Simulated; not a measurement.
System: ZnO (zinc blende type), 2 atoms in the cell.

```xyz
2
Lattice="0.0000 2.3100 2.3100 2.3100 0.0000 2.3100 2.3100 2.3100 0.0000" Properties=species:S:1:pos:R:3 pbc="T T T"
Zn    0.0000    0.0000    0.0000
O     1.1550    1.1550    1.1550
```

These are results of HSE06, plane waves, all-electron PAW datasets generated for the crystal, point nucleus in a development build, not measurements.

Cutoff 490 eV; exchange singularity: regularized; k-mesh 6×6×6 Γ-centred; Fermi–Dirac smearing of 0.02 eV; no spin polarisation.

Question: How large is the gap on this mesh, is it direct, and where do the band edges lie (fractions of the reciprocal vectors of this cell)?

Answer: 2.32 eV, direct at (0.000, 0.000, 0.000).

Question: List the levels near the gap at (0.000, 0.000, 0.000), (0.000, 0.000, 0.333), (0.000, 0.000, -0.500), (0.000, 0.167, 0.167), in eV from the top of the valence band (v1 is the highest filled band, c1 the lowest empty one).

Answer: 
| k | v4 | v3 | v2 | v1 | c1 |
| --- | --- | --- | --- | --- | --- |
| (0.000, 0.000, 0.000) | -5.60 | 0.00 | 0.00 | 0.00 | 2.32 |
| (0.000, 0.000, 0.333) | -5.57 | -3.55 | -0.60 | -0.60 | 6.07 |
| (0.000, 0.000, -0.500) | -5.52 | -4.99 | -0.80 | -0.80 | 7.33 |
| (0.000, 0.167, 0.167) | -5.57 | -1.35 | -0.52 | -0.52 | 4.27 |

This cubic structure is a model: it isn't the usual form of the substance at ambient conditions, and such phases are metastable or hypothetical.
